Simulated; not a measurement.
# MgCdTe2: the cost of one run

Program: an electronic-structure code. Level of theory: DFT PBEsol, scalar-relativistic, plane waves, PAW. These are calculated values, not measurements.

1 further run of the same task is left out (set aside as unsound or not needed).

### Step 1. The system as given

The structure is tetragonal, space group P-4m2 (No. 115). The conventional cell has a = 4.580 Å, b = 4.580 Å, c = 6.436 Å, α = 90.00°, β = 90.00°, γ = 90.00°. Mg (site symmetry -4m2) is surrounded by 4 Te at 2.79 Å. Cd (site symmetry -4m2) is surrounded by 4 Te at 2.81 Å. Around Te (site symmetry 2mm) lie 2 Mg at 2.79 Å and 2 Cd at 2.81 Å.

As a file:

```cif
data_structure
_symmetry_space_group_name_H-M 'P 1'
_symmetry_Int_Tables_number 1
_cell_length_a 4.5803
_cell_length_b 4.5803
_cell_length_c 6.4364
_cell_angle_alpha 90.000
_cell_angle_beta 90.000
_cell_angle_gamma 90.000
_cell_volume 135.03
loop_
_atom_site_label
_atom_site_type_symbol
_atom_site_fract_x
_atom_site_fract_y
_atom_site_fract_z
_atom_site_occupancy
Mg1 Mg 0.50000 0.50000 0.50000 1
Cd1 Cd 0.00000 0.00000 0.00000 1
Te1 Te 0.00000 0.50000 0.25347 1
Te2 Te 0.50000 0.00000 0.74653 1
```

It goes back to an entry of the Materials Project, which need not be the stable form.

It is the result of an earlier relaxation at this level (volume 33.76 Å³/atom; gap on the mesh: 1.43 eV).

### Step 2. Plan of the line

The energy is mapped over a normal mode and a strain (zone-centre modes of the cell shown) (x along [1 0 0], y along [0 1 0], z along [0 0 1] of the conventional cell).

- amplitude of mode 4 (41 cm⁻¹), largest displacement in the unstrained cell: 5 values from −0.463 to 0.463 Å
- equal normal strain along x, y and z: 5 values from −2.50 to 2.50 %

Nothing else is relaxed (the pattern is fixed in fractional coordinates). Energies count from the relaxed high-symmetry cell. Points are written as (first, second).

The modes come from a phonon run on the reference cell, made beforehand.

The patterns, per unit of each coordinate (Å):

| atom | x1 | y1 | z1 |
| --- | --- | --- | --- |
| Mg1 | 1.000 | 0.000 | 0.000 |
| Cd2 | -0.713 | 0.000 | 0.000 |
| Te3 | 0.932 | 0.000 | 0.000 |
| Te4 | -0.493 | 0.000 | 0.000 |

### Step 3. The run at (−0.232 Å, −2.50 %)

input.yaml

```yaml
crystal:
  lattice:
    - [4.4657638908, 0.0, 0.0]
    - [0.0, 4.4657638908, 0.0]
    - [0.0, 0.0, 6.2754703828]
  atoms:
    - { symbol: Mg, position: [0.4494571353, 0.5, 0.5] }
    - { symbol: Cd, position: [0.0360604854, 0.0, 0.0] }
    - { symbol: Te, position: [-0.0470811866, 0.5, 0.2534708312] }
    - { symbol: Te, position: [0.5249396577, 0.0, 0.7465291688] }
basis:
  ecutwfc: 520.0
kpoints:
  mp_grid: { grid: [6, 6, 4] }
hamiltonian:
  xc: pbesol
  pseudopotentials: { kind: paw }
scf:
  occupations: { method: gaussian, width: 0.05 }
output:
  forces: true
  stress: true
  eigenvalues: true
```

Command:

```
$ dft run input.yaml --threads 1 --pin off --max-ram 2048MiB --backend cpu --events-out ev --progress --plain --runs-dir out
```

**Question.** How long does this run take on 1 thread of Arm Neoverse N1, shared host, and how much memory does it need?

About 53 s, with a peak of 0.53 GiB.
